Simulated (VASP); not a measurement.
# Sn5S8 in VASP: notebook, part 2 of 2

VASP 6.6.1. The steps go on from the part before.

## Step 4: Single point, PBEsol

File INCAR:

```
SYSTEM = Sn5S8
PREC = Accurate ; ENCUT = 520
EDIFF = 1E-6 ; ISMEAR = -1
SIGMA = 0.05 ; LREAL = .FALSE.
LASPH = .TRUE. ; NELM = 100
ALGO = Fast ; ISIF = 2
LWAVE = .FALSE. ; LCHARG = .TRUE.
GGA = PS ; LELF = .TRUE.
LVHAR = .TRUE. ; NBANDS = 71
```

File KPOINTS:

```
Automatic mesh
0
G
  2 2 1
  0 0 0
```

File POSCAR:

```
Sn5S8
1.0
    7.4000000000      0.0000000000      0.0000000000
   -3.7000000000      6.4085880000      0.0000000000
    0.0000000000      0.0000000000     13.9000000000
Sn S
5 8
Direct
    0.0097377142      0.0173673202      0.1538129496
    0.0110173318      0.4950076366      0.1832949640
    0.4808740120     -0.0384952192      0.1578345324
    0.5016744231      0.4981596570      0.1919856115
    0.0172802387      0.9991280451      0.4051438849
    0.3506416602      0.1721752124      0.2906330935
    0.2002528147      0.3602353592      0.0688848921
    0.3509222216      0.6748444431      0.2937122302
    0.1478200324      0.8032346595      0.0574820144
    0.8504171889      0.1498614047      0.2765683453
    0.6751862734      0.3306968711      0.0857913669
    0.8598930451      0.6830833875      0.2923956835
    0.6447421407      0.7921869841      0.0626546763
```

Potentials or basis: VASP PAW PBE potentials, release 64 (Sn_d, S).

Launch:

```sh
> cat potpaw_PBE.64/Sn_d/POTCAR potpaw_PBE.64/S/POTCAR > POTCAR
> mpirun -np 1 vasp_std > vasp.out
```

OUTCAR:

```text
SYSTEM = Sn5S8
   PREC = Accurate
   ENCUT = 520
   EDIFF = 1E-6
   ISMEAR = -1
   LREAL = .FALSE.
   LASPH = .TRUE.
   NELM = 100
   ISIF = 2
   GGA = PS

 ion  position               nearest neighbor table
   1  0.010  0.017  0.154-   7 2.50  10 2.53   9 2.64  13 2.68  12 2.88   6 2.90   5 3.50   2 3.55
                             4 3.64   3 3.71   3 3.72
   2  0.011  0.495  0.183-  11 2.54  10 2.57   7 2.62   9 2.64  12 2.65   8 2.67   3 3.48   1 3.55
                             4 3.62
   3  0.481  0.962  0.158-  13 2.51   9 2.55  11 2.57   8 2.64   6 2.88  10 2.89   2 3.48   4 3.54
                             1 3.71   1 3.72
   4  0.502  0.498  0.192-   6 2.50   8 2.53   7 2.58  13 2.60  11 2.64  12 2.69   3 3.54   2 3.62
                             1 3.64
   5  0.017  0.999  0.405-  12 2.56   6 2.66  10 2.71   1 3.50
   6  0.351  0.172  0.291-   4 2.50   5 2.66   3 2.88   1 2.90
   7  0.200  0.360  0.069-   1 2.50   4 2.58   2 2.62
   8  0.351  0.675  0.294-   4 2.53   3 2.64   2 2.67
   9  0.148  0.803  0.057-   3 2.55   1 2.64   2 2.64
  10  0.850  0.150  0.277-   1 2.53   2 2.57   5 2.71   3 2.89
  11  0.675  0.331  0.086-   2 2.54   3 2.57   4 2.64
  12  0.860  0.683  0.292-   5 2.56   2 2.65   4 2.69   1 2.88
  13  0.645  0.792  0.063-   3 2.51   4 2.60   1 2.68

  LATTYP: Found a hexagonal cell.
 ALAT       =     7.4000000000
 C/A-ratio  =     1.8783783784

  Lattice vectors:

 A1 = (   7.4000000000,   0.0000000000,   0.0000000000)
 A2 = (  -3.7000000000,   6.4085880000,   0.0000000000)
 A3 = (   0.0000000000,   0.0000000000,  13.9000000000)

Analysis of symmetry for initial positions (statically):
=====================================================================
 Subroutine PRICEL returns:
 Original cell was already a primitive cell.

 Routine SETGRP: Setting up the symmetry group for a
 hexagonal supercell.

 Subroutine GETGRP returns: Found  1 space group operations
 (whereof  1 operations were pure point group operations)
 out of a pool of 24 trial point group operations.

The static configuration has the point symmetry C_1 .

Analysis of symmetry for dynamics (positions and initial velocities):
=====================================================================
 Subroutine PRICEL returns:
 Original cell was already a primitive cell.

 Routine SETGRP: Setting up the symmetry group for a
 hexagonal supercell.

 Subroutine GETGRP returns: Found  1 space group operations
 (whereof  1 operations were pure point group operations)
 out of a pool of 24 trial point group operations.

The dynamic configuration has the point symmetry C_1 .

 Subroutine INISYM returns: Found  1 space group operations
 (whereof  1 operations are pure point group operations),
 and found     1 'primitive' translations

----------------------------------------------------------------------------------------

                                     Primitive cell

  volume of cell :     659.1874

[... 70 lines left out ...]
  0.500000  0.500000  0.000000      1.000000
   k-points           NKPTS =      4   k-points in BZ     NKDIM =      4   number of bands    NBANDS=     71
   number of dos      NEDOS =    301   number of ions     NIONS =     13
   total plane-waves  NPLWV = 338688
   dimension x,y,z NGX =    56 NGY =   56 NGZ =  108
   dimension x,y,z NGXF=   112 NGYF=  112 NGZF=  216
   ions per type =               5   8
   NGX,Y,Z   is equivalent  to a cutoff of  12.58, 12.58, 12.92 a.u.
   NGXF,Y,Z  is equivalent  to a cutoff of  25.16, 25.16, 25.83 a.u.
 SYSTEM =  Sn5S8
   PREC   = accura    normal or accurate (medium, high low for compatibility)
   ISTART =      0    job   : 0-new  1-cont  2-samecut
   ICHARG =      2    charge: 1-file 2-atom 10-const
   ISPIN  =      1    spin polarized calculation?
   LNONCOLLINEAR =      F non collinear calculations
   LSORBIT =      F    spin-orbit coupling
   LASPH  =      T    aspherical Exc in radial PAW
   ENCUT  =  520.0 eV  38.22 Ry    6.18 a.u.  13.76 13.76 25.84*2*pi/ulx,y,z
   NELM   =    100;   NELMIN=  2; NELMDL= -5     # of ELM steps
   EDIFF  = 0.1E-05   stopping-criterion for ELM
   LREAL  =      F    real-space projection
   EDIFFG = 0.1E-04   stopping-criterion for IOM
   NSW    =      0    number of steps for IOM
   IBRION =     -1    ionic relax: 0-MD 1-quasi-New 2-CG
   NFREE  =      0    steps in history (QN), initial steepest desc. (CG)
   ISIF   =      2    stress and relaxation
   ISYM   =      2    0-nonsym 1-usesym 2-fastsym
   POTIM  = 0.5000    time-step for ionic-motion
   TEBEG  =    0.0;   TEEND  =   0.0 temperature during run
   PSTRESS=    0.0 pullay stress
   NELECT =     118.0000    total number of electrons
   NUPDOWN=      -1.0000    fix difference up-down
   EMIN   =  10.00;   EMAX   =-10.00  energy-range for DOS
   EFERMI =   0.00;   METHOD = LEGACY
   ISMEAR =    -1;   SIGMA  =   0.05  broadening in eV -4-tet -1-fermi 0-gaus
   EFERMI_NEDOS =   21; number of points for ismear=-14 and -15
   IALGO  =     68    algorithm
   IMIX   =      4    mixing-type and parameters
     AMIX     =   0.40;   BMIX     =  1.00
     AMIX_MAG =   1.60;   BMIX_MAG =  1.00
  volume/ion in A,a.u.               =      50.71       342.19
  Fermi-wavevector in a.u.,A,eV,Ry     =   0.922641  1.743538 11.582172  0.851266
  Thomas-Fermi vector in A             =   2.048190
   LORBIT       =      0    0 simple, 1 ext, 2 COOP (PROOUT), +10 PAW based schemes
   GGA     = PS    functional components
   LHFCALC =     F    Hartree Fock is set to
   AEXX    =    0.0000 exact exchange contribution
   IVDW    =     0    specifies the selected vdW correction
   LEPSILON=     F    determine dielectric tensor
   LRPA    =     F    only Hartree local field effects (RPA)
 non-spin polarized calculation
 RMM-DIIS sequential band-by-band and
  energy-cutoff  :      520.00
  volume of cell :      659.19
 maximum number of plane-waves:     17774
 NGX is ok and might be reduce to    56
   NGX = 27   NGY = 27   NGZ = 51

 number of electron     118.0000008 magnetization

 Free energy of the ion-electron system (eV)
  ---------------------------------------------------
  ext. energy  EPLUGINS =         0.00000000
  ---------------------------------------------------
  free energy    TOTEN  =       -59.98111853 eV

  energy without entropy =      -59.92305720  energy(sigma->0) =      -59.95208786

 E-fermi :   0.6564     XC(G=0):  -5.2437

 val. band max:        0.0227948992   @ k =   0.0000   0.0000   0.0000
 cond. band min:       0.6788430486   @ k =   0.5000   0.0000   0.0000
 fundamental gap:      0.6560481494
 Fermi energy:         0.6564437209

 k-point     1 :       0.0000    0.0000    0.0000
  band No.  band energies     occupation
      1     -21.7163      2.00000
      2     -21.7098      2.00000
      3     -21.6871      2.00000
      4     -21.6332      2.00000
      5     -21.6265      2.00000
      6     -21.6226      2.00000
[... 285 lines left out ...]
     70       4.4530      0.00000
     71       4.6408      0.00000

------------------------ aborting loop because EDIFF is reached ----------------------------------------

  FORCE on cell =-STRESS in cart. coord.  units (eV):
  Direction    XX          YY          ZZ          XY          YZ          ZX
  --------------------------------------------------------------------------------------
  -------------------------------------------------------------------------------------
  Total        1.3504921      2.2165531     -2.4177267     -0.4100375     -1.0796352     -1.7852703
  in kB        3.2824171      5.3874078     -5.8763671     -0.9966101     -2.6240902     -4.3391603
  external PRESSURE =       0.9311526 kB  Pullay stress =       0.0000000 kB

 VOLUME and BASIS-vectors are now :
 -----------------------------------------------------------------------------
  energy-cutoff  :      520.00
  volume of cell :      659.19
      direct lattice vectors                 reciprocal lattice vectors
     7.400000000  0.000000000  0.000000000     0.135135135  0.078020307  0.000000000
    -3.700000000  6.408588000  0.000000000     0.000000000  0.156040613  0.000000000
     0.000000000  0.000000000 13.900000000     0.000000000  0.000000000  0.071942446

 POSITION                                       TOTAL-FORCE (eV/Angst)
 -----------------------------------------------------------------------------------
      0.00780      0.11130      2.13800         0.313775     -0.953312     -0.317830
     -1.75000      3.17230      2.54780         0.213318      0.481516     -0.075283
      0.00090      6.16189      2.19390        -0.116278      0.300596      0.443319
      1.86920      3.19250      2.66860         0.179745      0.357901     -0.289590
     -3.56890      6.40300      5.63150        -0.012329      0.394192     -0.464396
      1.95770      1.10340      4.03980        -0.213647     -0.916095      0.051499
      0.14900      2.30860      0.95750        -0.212719     -0.056420     -0.030979
      0.09990      4.32480      4.08260        -0.262003      0.121151     -0.352135
     -1.87810      5.14760      0.79900         0.242821      0.177860      0.482037
      5.73860      0.96040      3.84430        -0.262075     -0.263179      0.833584
      3.77280      2.11930      1.19250        -0.238104     -0.038370     -0.214344
      3.83580      4.37760      4.06430        -0.075124     -0.084915     -0.304525
      1.84000      5.07680      0.87090         0.442619      0.479075      0.238643
 -----------------------------------------------------------------------------------
    total drift:                               -0.000190     -0.000051      0.000454

  FREE ENERGIE OF THE ION-ELECTRON SYSTEM (eV)
  ---------------------------------------------------
  free  energy   TOTEN  =       -59.9811185284 eV

  energy  without entropy=      -59.9230571983  energy(sigma->0) =      -59.95208786
```

It took 5.5 min on 1 thread of Intel Xeon 6975P-C (Granite Rapids), shared host; peak memory 0.74 GiB.

Results:

| Item | Value |
| --- | --- |
| Free energy | -59.9811 eV |
| Largest force | 1.053 eV/Å |
| Band gap on the k mesh | none (metal or under the smearing width) |

Forces on the atoms (eV/Å):
```
Sn   0.314 -0.953 -0.318
Sn   0.213  0.482 -0.075
Sn  -0.116  0.301  0.443
Sn   0.180  0.358 -0.290
Sn  -0.012  0.394 -0.464
S   -0.214 -0.916  0.051
S   -0.213 -0.056 -0.031
S   -0.262  0.121 -0.352
S    0.243  0.178  0.482
S   -0.262 -0.263  0.834
S   -0.238 -0.038 -0.214
S   -0.075 -0.085 -0.305
S    0.443  0.479  0.239
```

Caveat: the k mesh is coarse (spacing up to 0.49 Å⁻¹), so the values aren't converged; the PAW data sets were made with another functional, which shifts forces and pressure a little.

## Step 5: Single point, PBEsol

File INCAR:

```
SYSTEM = Sn5S8
PREC = Accurate
ENCUT = 520
EDIFF = 1E-6
ISMEAR = -1
SIGMA = 0.05
LREAL = .False.
LASPH = .True.
NELM = 100
ALGO = Fast
ISIF = 2
LWAVE = .False.
LCHARG = .False.
GGA = PS
NBANDS = 71
```

File KPOINTS:

```
regular mesh
0
Gamma
  2 2 1
  0 0 0
```

File POSCAR:

```
Sn5S8
1.0
    7.4000000000      0.0000000000      0.0000000000
   -3.7000000000      6.4085880000      0.0000000000
    0.0000000000      0.0000000000     13.9000000000
Sn S
5 8
Direct
    0.0045015491     -0.0098617667      0.1527625899
    0.0007001072      0.4790758900      0.1902805755
    0.5094653692     -0.0135287211      0.1578992806
    0.5074508149      0.4978475758      0.1945971223
    0.0251868076      1.0219411827      0.3981223022
    0.3209175774      0.1382675872      0.2779424460
    0.1702652158      0.3445844857      0.0789136691
    0.3323281469      0.6734400776      0.2893884892
    0.1739951508      0.8242065179      0.0536546763
    0.8127140653      0.1445092117      0.2891007194
    0.6711214075      0.3379995718      0.0813453237
    0.8407251499      0.6718016512      0.2947482014
    0.6588656360      0.8155150557      0.0571654676
```

Launch:

```sh
> cat potpaw_PBE.64/Sn_d/POTCAR potpaw_PBE.64/S/POTCAR > POTCAR
> mpirun -np 1 vasp_std > vasp.out
```

It took 6 min on 1 thread of Intel Xeon 6975P-C (Granite Rapids), shared host; peak memory 0.74 GiB.

Results (log left out):

```
Free energy            : -59.9672 eV
Largest force          : 1.148 eV/Å
Band gap on the k mesh : none (metal or under the smearing width)
```

Forces in eV/Å, atoms in the order of the input:
```
Sn   0.134 -0.357 -0.536
Sn   0.121  0.761 -0.363
Sn  -0.585 -0.880  0.017
Sn  -0.886  0.250 -0.686
Sn  -0.271 -0.113  0.139
S    0.122  0.097  0.368
S    0.369  0.090 -0.386
S    0.199  0.130 -0.139
S    0.052 -0.138  0.949
S    0.301 -0.097  0.075
S    0.090  0.231 -0.068
S    0.180  0.248  0.096
S    0.174 -0.222  0.534
```

Levels at points of the mesh, in eV from the Fermi level:
```tsv
k point	band 55	band 56	band 57	band 58	band 59	band 60	band 61	band 62
(0.00, 0.00, 0.00)	-2.16	-2.08	-1.98	-1.84	-0.90	-0.73	-0.67	0.21
(0.50, 0.00, 0.00)	-2.40	-2.24	-2.09	-1.89	0.09	0.22	0.39	0.42
(0.00, 0.50, 0.00)	-2.40	-2.19	-2.09	-1.92	0.04	0.11	0.40	0.48
(0.50, 0.50, 0.00)	-2.35	-2.14	-2.06	-1.87	0.04	0.10	0.40	0.46
```

Caveat: the k mesh is coarse (spacing up to 0.49 Å⁻¹), so the values aren't converged; the PAW data sets were made with another functional, which shifts forces and pressure a little.
